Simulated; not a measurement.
**Zn3P2, a known structure type with other elements, at an estimated volume**

```yaml
crystal:
  lattice:
    - [5.56663, 0.00000, 0.00000]
    - [0.00000, 5.56663, 0.00000]
    - [0.00000, 0.00000, 5.56663]
  atoms:
    - { symbol: Zn, position: [0.00000, 0.50000, 0.50000] }
    - { symbol: Zn, position: [0.00000, 0.50000, 0.00000] }
    - { symbol: Zn, position: [0.50000, 0.00000, 0.50000] }
    - { symbol: Zn, position: [0.00000, 0.00000, 0.50000] }
    - { symbol: Zn, position: [0.50000, 0.00000, 0.00000] }
    - { symbol: Zn, position: [0.50000, 0.50000, 0.00000] }
    - { symbol: P, position: [0.25000, 0.25000, 0.25000] }
    - { symbol: P, position: [0.25000, 0.75000, 0.75000] }
    - { symbol: P, position: [0.75000, 0.75000, 0.25000] }
    - { symbol: P, position: [0.75000, 0.25000, 0.75000] }
```

Method: PBE, no spin polarisation; PAW, plane waves to 420 eV, 6×6×6 Γ-centred mesh, fermi-dirac occupations (width 0.1 eV), atoms fixed.

What happens at the Fermi level?

It is a metal, with about 0.66 states/eV a cell as the mean within 0.25 eV of the Fermi level, mostly P p (57 %) and Zn s (30 %).

Is the cell too large or too small?

The pressure is 6.4 GPa (compression positive), so with the atoms held at these fractions the cell would first expand.

What is the formation energy?

0.00 eV an atom against the elements' usual phases (free molecules for gases, crystals otherwise, with no correction for O₂ or N₂), too near zero to call. Relaxing would lower it.

Which element gives electrons and which takes them?

Bader charges in e: Zn +0.61, P -0.91. In the mean Zn gives up most and P takes most.

Origin: a known structure type with other elements, at an estimated volume, so it need not be a known compound.

Timing: the run behind this (10 atoms in its input) took 2.5 min on one thread (processor not recorded). The program was a development build.
